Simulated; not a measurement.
An ordered 8-atom cell of AlB₃Sb₄ on the zincblende lattice, 8 atoms and 72 valence electrons in a cell of about 166 Å³, was run 6 times, each time on 4 threads of Arm Neoverse V1 (shared host).

| run | k mesh | irreducible k | cutoff (eV) | plane waves | bands | SCF iterations | wall time | peak host memory (GiB) |
| --- | --- | --- | --- | --- | --- | --- | --- | --- |
| relaxation, PBE | 6×4×4 | 36 | 420 | 3313 | 44 | 47 | 44 s | 0.56 |
| relaxation, r2SCAN | 6×4×4 | 36 | 500 | 4211 | 44 | 29 | 57 s | 0.88 |
| bands, PBE | 6×4×6 | 48 | 420 | 3277 | 42 | 7 | ? | ? |
| single point, r2SCAN | 6×4×6 | 48 | 500 | 4211 | 42 | 7 | 22 s | 0.89 |
| single point, HSE06 | 4×2×4 | 18 | 420 | 3277 | 42 | 22 | ? | ? |
| single point, PBE+SOC | 6×4×6 | 48 | 420 | 3277 | 84 | 9 | ? | ? |

(1) What time and memory did the runs marked ? need?

Results:

(1)
```tsv
run	wall time	peak host memory (GiB)
single point, PBE+SOC	89 s	2
bands, PBE	26 s	0.85
single point, HSE06	2.2 min	2.8
```

Only the levels marked +SOC include spin-orbit coupling.

Small gaps with spin-orbit coupling can be splittings of inverted bands, not the fundamental gap; semilocal functionals often invert bands that the real crystal keeps in order.
